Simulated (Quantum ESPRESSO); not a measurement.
Crystal: TiSe.

```xyz
2
Lattice="3.4034 0.0000 0.0000 0.0000 3.4034 0.0000 0.0000 0.0000 3.4034" Properties=species:S:1:pos:R:3 pbc="T T T"
Ti    0.0000    0.0000    0.0000
Se    1.7017    1.7017    1.7017
```

The cell comes from a database or a generator and needn't be the stable form of this composition.

```yaml
Program: Quantum ESPRESSO 7.5
Task: single point
Functional: PBE
Potentials_or_basis: SSSP 1.3 efficiency PBE
Cutoff: 748 eV
Density_cutoff: 5987 eV
k_mesh: 8 × 8 × 8
Occupations: fermi-dirac, width 0.05 eV
Spin: no spin polarisation
```

On this cell: pressure -14.3 GPa; largest force zero by symmetry; band gap on the k mesh none (metal or under the smearing width).

The same run follows on a disturbed copy (atoms moved at random, drawn with an rms of 0.05 Å):

```xyz
2
Lattice="3.4034 0.0000 0.0000 0.0000 3.4034 0.0000 0.0000 0.0000 3.4034" Properties=species:S:1:pos:R:3 pbc="T T T"
Ti    0.0329    0.0070   -0.0094
Se    1.6603    1.7075    1.7026
```

Q: What changes?

A: The energy (extrapolated to zero smearing) moves by -0.6 meV/atom; pressure -14.2 GPa; largest force 0.025 eV/Å; band gap on the k mesh none (metal or under the smearing width).

Forces on the atoms (eV/Å):
```
Ti   0.024  0.000 -0.003
Se  -0.024  0.000  0.003
```

Stress tensor (GPa, compression positive):
```
-14.06   0.01  -0.06
  0.01 -14.24   0.00
 -0.06   0.00 -14.24
```

Of two timed runs behind this (PBE single point; inputs of 2 atoms), the shorter took 38 s of wall time and the longer 1.8 min, on one thread of AMD EPYC (Zen 3). Launch command of the longer: `OMP_NUM_THREADS=1 pw.x -in pw.in > pw.out`. The hosts were shared, so the times are rough.
